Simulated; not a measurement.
These are results of an electronic-structure code, DFT PBE, scalar-relativistic, plane waves, PAW, not measurements. Settings: cutoff 420 eV, Γ-centred meshes spaced at most about 0.3 Å⁻¹, and about 0.25 Å⁻¹ or finer for metals (2π included), Gaussian smearing. Cells run with spin keep no moment; the others have no spin polarisation.

All energies are static (0 K, no zero-point motion).

Compare these two cells of TaH₃Br, each relaxed at this level.

1.

```yaml
crystal:
  lattice:
    - [3.80009, 0.00000, 0.00000]
    - [0.00000, 3.80009, 0.00000]
    - [0.00000, 0.00000, 3.80009]
  atoms:
    - { symbol: Ta, position: [0.50000, 0.50000, 0.50000] }
    - { symbol: H, position: [0.50000, 0.50000, 0.00000] }
    - { symbol: H, position: [0.00000, 0.50000, 0.50000] }
    - { symbol: H, position: [0.50000, 0.00000, 0.50000] }
    - { symbol: Br, position: [0.00000, 0.00000, 0.00000] }
```

2.

```yaml
crystal:
  lattice:
    - [3.70437, 0.00000, 0.00000]
    - [0.00000, 3.70437, 0.00000]
    - [0.00000, 0.00000, 3.70437]
  atoms:
    - { symbol: Ta, position: [0.00000, 0.00000, 0.00000] }
    - { symbol: H, position: [0.00000, 0.50000, 0.50000] }
    - { symbol: H, position: [0.50000, 0.00000, 0.50000] }
    - { symbol: H, position: [0.50000, 0.50000, 0.00000] }
    - { symbol: Br, position: [0.50000, 0.50000, 0.50000] }
```

Question: Which arrangement of the elements on these sites is preferred, and by what margin?

Answer: Cell 1 is lower, by 1.31 eV/atom. The two share one framework of sites and differ in which element sits where. Cell 1 has the antiperovskite type, space group Pm-3m (No. 221), 11.0 Å³/atom and no gap on its mesh; cell 2 has the antiperovskite type, space group Pm-3m (No. 221), 10.2 Å³/atom and no gap. The shortest distance is 1.90 Å (Ta–H) in cell 1 and 1.85 Å (H–Br) in cell 2. The lower one is the more open, so pressure narrows the difference. Even the lower one lies +0.40 eV/atom against the reference forms of the elements (uncorrected), so neither is stable at this level. In cell 1, around Ta lie 6 H at 1.90 Å and 8 Br at 3.29 Å; around H lie 2 Ta at 1.90 Å, 4 Br at 2.69 Å and 8 H at 2.69 Å; Br is surrounded by 12 H at 2.69 Å (long against covalent radii, as for large ions). In cell 2, around Ta lie 12 H at 2.62 Å and 8 Br at 3.21 Å; around H lie 2 Br at 1.85 Å, 4 Ta at 2.62 Å and 8 H at 2.62 Å; around Br lie 6 H at 1.85 Å. Both come from invented guesses. The lowest form computed isn't among them: it has space group P3m1 (No. 156), 12.4 Å³/atom and lies 0.47 eV/atom below the best shown.

Spin–orbit coupling, which can matter for Ta, is left out. With hydrogen, zero-point motion can shift such differences by 10 meV/atom or more. A magnetic state wasn't ruled out in cells without spin, among them Pm-3m at 11.0 Å³/atom.
